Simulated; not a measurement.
Method: DFT PBE, scalar-relativistic, plane waves, PAW. Several structures of GaCu₃W were relaxed, and the powder pattern of one of them was computed from 10° to 70° in 2θ (λ = 1.5406 Å; lines under 1 % are left out).

Cu Kα1 powder pattern (kinematic, no thermal factors).
2θ (°) (relative intensity): 13.06 (31), 26.30 (3), 27.32 (46), 30.39 (30), 38.28 (100), 39.02 (20), 39.91 (23), 41.32 (91), 47.67 (48), 49.04 (44), 54.13 (10), 56.37 (41), 57.04 (2), 58.14 (4), 61.68 (2), 63.24 (1), 63.75 (9), 65.40 (8), 68.72 (7), 69.33 (2)

Question: Which structure gives it?
A. Space group Amm2 (No. 38), orthorhombic, a = 8.463 Å, b = 3.807 Å, c = 8.438 Å. Ga has 7 Cu at 2.46–2.64 Å, 2 W at 2.82–2.87 Å, 2 W at 3.08 Å, 1 Cu at 3.08 Å and 1 Ga at 3.09 Å; Cu on a site of symmetry m has 2 Cu at 2.44 Å, 2 Ga at 2.46 Å, 4 Cu at 2.61–2.71 Å, 3 W at 2.79–2.90 Å and 1 W at 3.12 Å; around W on its first site lie 3 Cu at 2.53–2.55 Å, 10 Cu at 2.79–2.95 Å and 2 Ga at 2.87 Å; 4 more sites not described.
B. Space group P4mm (No. 99), tetragonal, a = 3.262 Å, c = 6.772 Å. Ga is surrounded by 4 Cu at 2.61 Å and 4 W at 2.75 Å; Cu on a site of symmetry 2mm has 4 Cu at 2.31 Å, 2 Cu at 2.55 Å and 2 W at 2.65 Å; around W lie 5 Cu at 2.65–2.72 Å, 4 Ga at 2.75 Å and 4 W at 3.26 Å; 1 more site not described.
C. Space group I4mm (No. 107), tetragonal, a = 2.723 Å, c = 18.083 Å. Ga is surrounded by 4 Cu at 2.62 Å, 4 Ga at 2.72 Å and 4 W at 2.83 Å; Cu on its first site has 8 Cu at 2.54–2.55 Å and 4 Cu at 2.72 Å; around W lie 4 Cu at 2.69 Å, 4 W at 2.72 Å and 4 Ga at 2.83 Å; 2 more sites not described.

Answer: B. Its strongest line, at 2θ = 38.28°, has d = λ/(2 sin θ) = 2.349 Å and is the (1 0 2) reflection of the conventional P4mm cell with a = 3.262 Å, c = 6.772 Å. The others have their strongest lines at 41.3° (A); 41.5° (C).

The cells needn't be stable.
